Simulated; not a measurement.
Mo started on a Na site in rocksalt NaF, 64 atoms, charge +2

All numbers come from an electronic-structure code (PAW, plane waves, no spin–orbit coupling) at the single k point (¼, ¼, ¼) without its symmetry partners. The atoms were relaxed with PBEsol in a fixed cell; other functionals are single points on those atoms unless said otherwise. The valence top and gap of the host come from its small cell on a dense mesh, with the band extrema sought between the mesh points, lined up by the mean potential, PBEsol gap 6.20 eV, HSE06 gap 8.50 eV. The charge correction uses an assumed dielectric constant of 5.1.

Cell: a = 9.260 Å, b = 9.260 Å, c = 9.260 Å, α = 90.00°, β = 90.00°, γ = 90.00°.

Nearest atoms after relaxation, from the placed atom (for vacancies from the middle of the vacant sites): F at 2.06 Å, F at 2.06 Å, F at 2.06 Å, F at 2.06 Å, F at 2.06 Å, F at 2.06 Å, Na at 3.37 Å, Na at 3.37 Å.

Chemical potentials μ are those of reference phases of the elements at zero temperature by the same functional (the usual solids, diamond for C, grey Sn, and the molecules H2, N2, O2, F2, Cl2, Br2 and S8).

| functional | E(defect) − E(host) − Σ nμ + q·E_VBM (eV) | monopole (eV) | alignment (eV) | formation energy at E_F = VBM (eV) | moment (μB) | wall time, shared host |
| --- | --- | --- | --- | --- | --- | --- |
| PBEsol | -3.66 | 1.73 | 0.38 | -1.55 | 1.0 | 16 s on NVIDIA GB200 (relaxation) |
| HSE06 | -7.53 | 1.73 | 0.42 | -5.38 | 1.0 | 35 s on NVIDIA GB200 |

(1) How does the monopole term follow by hand for this cubic cell?

HSE06 one-electron levels near the gap (the ten most localised at most), from the host's valence top, not corrected for the charge's images:

| level (eV) | spin | filling | atoms sharing it | element of the atom with most weight |
| --- | --- | --- | --- | --- |
| 0.15 | up | 1.00 | 11.3 | F |
| 0.15 | up | 1.00 | 11.3 | F |
| 0.16 | up | 1.00 | 10.3 | F |
| 0.16 | down | 1.00 | 10.3 | F |
| 3.65 | up | 1.00 | 1.8 | Mo |
| 3.65 | up | 1.00 | 1.8 | Mo |
| 4.04 | down | 1.00 | 1.8 | Mo |
| 7.12 | up | 0.00 | 1.8 | Mo |
| 7.54 | down | 0.00 | 1.8 | Mo |
| 7.54 | down | 0.00 | 1.8 | Mo |

All elements are taken at their own reference at once; growth conditions shift these energies, within the limits that competing phases set.

One k point and a cell of this size can leave errors of several tenths of an eV in such numbers.

## Answers

(1) q²·α·e²/(4πε₀)/(2εL) with the Madelung constant α = 2.837 and e²/4πε₀ = 14.40 eV·Å: 4 × 2.837 × 14.40 / (2 × 5.1 × 9.260) = 1.73 eV.
